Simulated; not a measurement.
Li3ClO: settings compared

Launch command:

```bash
dft run input.yaml --threads 1 --pin off --max-ram 2560MiB --backend cpu --events-out ev --progress --plain --runs-dir out
```

input.yaml:

```yaml
crystal:
  lattice:
    - [3.92651, 0.0, 0.0]
    - [0.0, 3.92651, 0.0]
    - [0.0, 0.0, 3.92651]
  atoms:
    - { symbol: Li, position: [0.5, 0.0, 0.0] }
    - { symbol: Li, position: [0.0, 0.5, 0.0] }
    - { symbol: Li, position: [0.0, 0.0, 0.5] }
    - { symbol: Cl, position: [0.5, 0.5, 0.5] }
    - { symbol: O, position: [0.0, 0.0, 0.0] }
  symmetry: { tolerance: 0.0003 }
kpoints:
  mp_grid: { grid: [5, 5, 5], shift: [0, 0, 0] }
magnetization:
  spin_polarized: false
scf:
  occupations: { method: fermi_dirac }
hamiltonian:
  pseudopotentials: { kind: paw }
  xc: pbe
basis:
  ecutwfc: 420
output:
  forces: true
  stress: true
  eigenvalues: true
relax:
  max_steps: 40
  cell: {}
```

Origin of the cell: a known structure type with other elements, at an estimated volume, so it need not be a known compound.

The smearing width isn't typed, so it takes its default of 0.1 eV.

Output of this run (shortened):

```
Pseudopotentials: kind: paw
Pseudopotential: Li, paw, valence charge 3, recommended cutoff 420 eV (normal), Li.paw
Pseudopotential: Cl, paw, valence charge 7, recommended cutoff 420 eV (normal), Cl.paw
Pseudopotential: O, paw, valence charge 6, recommended cutoff 420 eV (normal), O.paw
Functional definition: PBE
  exchange = pbe_x(kappa = kappa, mu = beta*pi^2/3)
  correlation = pbe_c(beta = beta)
Crystal: 5 atoms, lattice volume = 60.537 Å³
Basis set: ecut = 420 eV, 1213 PW (Γ), exchange–correlation on 54×54×54 points (8 copies of the dense FFT grid, shifted against one another)
Bands: 16, of which v1, the nominal top of the filled ones, is band 11 counted from 1 (10 counted from 0)
Symmetry: 48 space group operations
Space group: Pm-3m (ITA 221), of the structure as read, at distance tolerance 1.2e-3 Å
[… 7 lines left out …]
Initial density: superposition of atomic densities (neutral atoms: chi_scale 0, normalization atom), corrected by the library's trained network
Functional: x = pbe(κ = 0.804, μ = 0.219515), c = pbe(β = 0.066725)
SCF iter   1: F=—  HF=-2267.617136 eV  Δρ=1.16e-3  dr2=1.02e-3
SCF iter   2: F=—  HF=-2267.616524 eV  Δρ=3.26e-4  dr2=3.09e-5
SCF iter   3: F=—  HF=-2267.616380 eV  Δρ=1.51e-4  dr2=9.14e-6
SCF iter   4: F=—  HF=-2267.616407 eV  Δρ=6.75e-5  dr2=1.38e-6
SCF iter   5: F=-2267.616408 eV  HF=-2267.616408 eV  Δρ=1.11e-5  dr2=6.37e-8
SCF iter   6: F=-2267.616409 eV  HF=-2267.616409 eV  Δρ=3.83e-6  dr2=5.86e-9
relax step   1: F+E_penalty+E_count = -2267.616409 eV  Δ(F+E_penalty+E_count) = +0.000e0 eV  max|allowed force component| = 0.0 eV/Å  Δτ_max = 0.0000 Å  P = -1.531 GPa  Ω = 60.537 Å³  (6 SCF […]
relax step   2: F+E_penalty+E_count = -2267.624445 eV  Δ(F+E_penalty+E_count) = -8.036e-3 eV  max|allowed force component| = 0.0 eV/Å  Δτ_max = 0.0000 Å  P = -0.729 GPa  Ω = 59.570 Å³  energy […]
relax step   3: F+E_penalty+E_count = -2267.627391 eV  Δ(F+E_penalty+E_count) = -2.946e-3 eV  max|allowed force component| = 0.0 eV/Å  Δτ_max = 0.0000 Å  P = +0.030 GPa  Ω = 58.717 Å³  energy […]
relax step   4: F+E_penalty+E_count = -2267.625506 eV  Δ(F+E_penalty+E_count) = +1.885e-3 eV  max|allowed force component| = 0.0 eV/Å  Δτ_max = 0.0000 Å  P = -0.031 GPa  Ω = 58.717 Å³  stress off target by 3.08e-2 GPa […]
SCF 4 converged in 6 iterations: F = -2267.625506 eV  dr2 = 1.60e-11
basis re-selected at this cell: Δ(F+E_penalty+E_count) = +1.885e-3 eV, ΔP = -0.060 GPa vs the last step (what re-selecting the basis moved, of the pressure what is left beyond the Pulay corre […]
SCF converged after 6 iterations
Free energy (F): -2267.625506 eV
Harris-Foulkes:  -2267.625506 eV  (|F-HF|=3.18e-12)
Internal energy: -2267.625506 eV  (E = F + TS)
E sigma→0 (E₀):  -2267.625506 eV
Fermi energy:    5.657454 eV
--- Per-component energies (eV) ---
  E_band       = -273.356312
  E_kinetic    = 405.740824
  E_local      = -930.107233  (includes V_loc(G=0)·N_el)
  E_nonlocal   = -22.873648
  E_hartree    = 303.083744
  E_xc         = -216.079216
  E_vxc        = -261.572959  (∫ρ·V_xc dr)
  E_paw        = -880.536520  (= ΣΔE_a)
  E_vpaw       = -70.713236  (= ΣTr[D̂ρ^β])
  E_aug_tail   = 0.002547  (compensation charges beyond the density's cutoff)
  E_ewald      = -926.856003
  E_smearing   = -0.000000  (= −TS)
  Σ components = -2267.625506   (vs F -2267.625506, Δ=0.00e0)
--- Forces (eV/Å), atoms counted from 1 ---
  atom   1  Li     0.000000     0.000000     0.000000
  atom   2  Li     0.000000    -0.000000     0.000000
  atom   3  Li     0.000000     0.000000     0.000000
  atom   4  Cl     0.000000     0.000000     0.000000
  atom   5  O     -0.000000    -0.000000    -0.000000
  max |Σ_I F_I| component: 0.0 eV/Å
--- Stress (GPa, compression-positive) ---
       -0.030843       0.000000       0.000000
        0.000000      -0.030843       0.000000
        0.000000       0.000000      -0.030843
  P = ⅓ Tr σ = -0.0308 GPa (-0.308 kbar)
--- Relaxed structure (3 steps of the walk, 3 accepted, 1 SCFs on fresh bases) ---
  F+E_penalty+E_count = -2267.625506 eV   max|allowed force component| = 0.0 eV/Å   (the final SCF, on the basis selected at the relaxed cell)
  cell:  # Å, volume = 58.7168 Å³
    - [3.886757, 0.0, 0.0]
    - [0.0, 3.886757, 0.0]
    - [0.0, 0.0, 3.886757]
  atoms:
    - { symbol: Li, position: [0.5, 0.0, 0.0] }
    - { symbol: Li, position: [0.0, 0.5, 0.0] }
    - { symbol: Li, position: [0.0, 0.0, 0.5] }
    - { symbol: Cl, position: [0.5, 0.5, 0.5] }
    - { symbol: O, position: [0.0, 0.0, 0.0] }
```

The same input was run again with these changes:

1. `hamiltonian.xc` pbe → lda; `scf.occupations.method` fermi_dirac → cold; `scf.occupations.width` default → 0.025; `kpoints.mp_grid.grid` [5, 5, 5] → [8, 8, 8]
2. `basis.ecutwfc` 420 → "44.1 Ry"; `hamiltonian.xc` pbe → rpbe; `scf.n_extra_bands` default → 2
3. `scf.n_extra_bands` default → 8
4. `kpoints.mp_grid.grid` [5, 5, 5] → [3, 3, 3]; `scf.lower_state_search` default → light

| run | end | SCF iterations | volume (Å³/atom) | max force component (eV/Å) | moment (μB) | ΔE(σ→0) (meV/atom) |
| --- | --- | --- | --- | --- | --- | --- |
| base | converged | 22 | 11.74 | 0.000 | – | 0 |
| 1 | converged | 40 | 10.72 | 0.000 | – | – |
| 2 | converged | 23 | 12.31 | 0.000 | – | – |
| 3 | converged | 24 | 11.74 | 0.000 | – | 0.00 |
| 4 | converged | 22 | 11.76 | 0.000 | – | 1.87 |

Energies are compared only where functional, datasets, charge and starting cell are the same.

Caveats of the base run: the relaxation held the start's symmetry, so the end may be a saddle point.

Run 2: forces of this functional can be a tenth off on datasets made under PBE.

Time of the base run: 6 s on 1 thread of Arm Neoverse N1, on a shared host, peak memory 0.29 GiB, from the program's own first density.
